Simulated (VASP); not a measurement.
# W: surface energy

W, slab, 11 atoms in the cell. PBEsol; PAW potentials W_sv (PBE set).

Crystal: W, Im-3m; Vacuum (Å): 12; k-point spacing in the plane (1/Å): 0.25; Face: (1 0 0); Atomic planes: 11; Free planes on each face: all; Starting cell: bulk cell relaxed first with the same functional.

## Input

INCAR.step1:
```
PREC     = Accurate       # precision mode
ENCUT    = 340            # plane-wave cutoff, eV
EDIFF    = 1E-7           # SCF threshold, eV
ISMEAR   = 1              # smearing method
SIGMA    = 0.1            # smearing width, eV
LREAL    = False          # projectors in reciprocal space
LASPH    = True           # aspherical terms in the spheres
ALGO     = Normal         # electronic algorithm
NELM     = 120            # most SCF steps
LWAVE    = False          # write WAVECAR
LCHARG   = False          # write CHGCAR
GGA      = PS             # functional
KPAR     = 4             
```

INCAR.step3, as INCAR.step1 but for:
```
+ LVHAR = True
+ LVACPOTAV = True
+ LDIPOL = True
+ IDIPOL = 3
+ DIPOL = 0.5 0.5 0.5
+ IBRION = 2
+ NSW = 80
+ EDIFFG = -0.005
+ ISIF = 2
```

KPOINTS.step1:
```
Automatic mesh
0
Gamma
  8 8 34
  0 0 0
```

KPOINTS.step2:
```
Automatic mesh
0
Gamma
  8 8 1
  0 0 0
```

POSCAR.step1:
```
W
1.0
    3.1548043453      0.0000000000      0.0000000000
    0.0000000000      3.1548043453      0.0000000000
    1.5774021726      1.5774021726      1.5774021726
W
1
Direct
    0.0000000000      0.0000000000      0.0000000000
```

POSCAR.step2:
```
W
1.0
    3.1548043453      0.0000000000      0.0000000000
    0.0000000000      3.1548043453      0.0000000000
    0.0000000000      0.0000000000     27.7740217249
W
11
Direct
    0.2500000000      0.2500000000      0.2160292110
    0.7500000000      0.7500000000      0.2728233688
    0.2500000000      0.2500000000      0.3296175266
    0.7500000000      0.7500000000      0.3864116844
    0.2500000000      0.2500000000      0.4432058422
    0.7500000000      0.7500000000      0.5000000000
    0.2500000000      0.2500000000      0.5567941578
    0.7500000000      0.7500000000      0.6135883156
    0.2500000000      0.2500000000      0.6703824734
    0.7500000000      0.7500000000      0.7271766312
    0.2500000000      0.2500000000      0.7839707890
```

Commands (each step's output is kept before the next begins):
```
cat potpaw_PBE.64/W_sv/POTCAR > POTCAR
cp INCAR.step1 INCAR
cp KPOINTS.step1 KPOINTS
cp POSCAR.step1 POSCAR
mpirun -np 4 vasp_std > vasp.out
rm WAVECAR CHG
cp KPOINTS.step2 KPOINTS
cp POSCAR.step2 POSCAR
mpirun -np 4 vasp_std > vasp.out
rm WAVECAR CHG
cp INCAR.step3 INCAR
mpirun -np 4 vasp_std > vasp.out
```

## Result

- Surface energy (J/m²): 4.31
- Surface energy, atoms not relaxed (J/m²): 4.58
- Work function, upper and lower face (eV): 4.18, 4.18

Work function: 4.18 eV on both faces.

Spacings from the top against the bulk: -11.5 %, +2.7 %, -1.3 %.

VASP 6.6.1 took 1124 s on 4 cores (Intel Xeon 6975P-C (Granite Rapids)), a shared host.
